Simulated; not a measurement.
**From the elastic tensor of ZnBr2 to moduli and sound speeds**

Level of theory: DFT PBE, scalar-relativistic, plane waves, PAW. Settings: 420 eV plane-wave cutoff, Γ-centred 4×4×4 mesh, fixed occupations. No spin polarisation.

Space group P2_1 (No. 4), monoclinic, a = 7.825 Å, b = 6.609 Å, c = 7.864 Å, β = 98.9°. Zn on its first site is surrounded by 4 Br at 2.44–2.46 Å; Zn on its second site is surrounded by 4 Br at 2.43–2.48 Å; Br on its first site is surrounded by 2 Zn at 2.44–2.46 Å; Br on its second site has 2 Zn at 2.45 Å; Br on its third site is surrounded by 2 Zn at 2.45–2.46 Å; around Br on its fourth site lie 2 Zn at 2.43–2.48 Å.

It was reached by relaxing an invented guess, and it needn't be the stable form of this composition.

Relaxed-ion constants (GPa, on the Cartesian axes of the calculation):
C11 = 11.1, C12 = 7.3, C13 = 3.3, C15 = -1.5, C22 = 17.8, C23 = 5.0, C25 = -1.9, C33 = 16.1, C35 = -2.0, C44 = 7.0, C46 = -2.8, C55 = 4.0, C66 = 8.6 GPa; the others vanish.

Density 3.723 g/cm³; 12 atoms in 401.77 Å³.

```json
{
  "Bulk modulus, Voigt / Reuss / Hill": "8.5 / 7.2 / 7.8 GPa",
  "Shear modulus, Voigt / Reuss / Hill": "5.9 / 4.8 / 5.3 GPa",
  "Young's modulus": "13 GPa",
  "Poisson ratio": "0.222",
  "Pugh ratio B/G": "1.46 (under 1.75, the rule of thumb for brittle)",
  "Universal anisotropy index": "1.27",
  "Longitudinal and transverse sound speeds": "2003 and 1198 m/s",
  "Debye temperature from the mean sound speed": "122 K"
}
```

The PBE elastic-constant run behind this (12 atoms in its input) needed 10 min of wall time on 4 threads of AMD EPYC 9R45 (Zen 5), with a peak memory of 1.5 GiB. Command: `dft run input.yaml --threads 4 --pin off --max-ram 8192MiB --backend cpu --events-out ev --progress --plain --runs-dir out`. The host was shared with other jobs. The program was a development build.
